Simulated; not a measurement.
Pd, simple cubic: geometry optimisation

These are results of DFT, RPBE, plane waves (420 eV) with PAW, scalar-relativistic, not measurements. (PAW data from PBE, frozen cores regenerated.)

k-point mesh 12×12×12, Fermi-Dirac smearing 0.1 eV, no spin polarisation. Cell and atoms relax.

Starting structure:

```xyz
1
Lattice="2.5141 0.0000 0.0000 0.0000 2.5141 0.0000 0.0000 0.0000 2.5141" Properties=species:S:1:pos:R:3 pbc="T T T"
Pd    0.0000    0.0000    0.0000
```

**Question.** What cell does the relaxation end in?

**Answer.** Pm-3m with a = 2.644 Å; 18.49 Å³ per atom against 15.89 at the start (16.4 %).

**Question.** How much energy does the relaxation gain?

**Answer.** 165.9 meV per atom.

Run time: the RPBE relaxation behind this took 4.1 s on 2 threads of Intel Xeon Platinum 8259CL (Skylake/Cascade Lake). The host was shared, so the time is rough. The program was a development build.
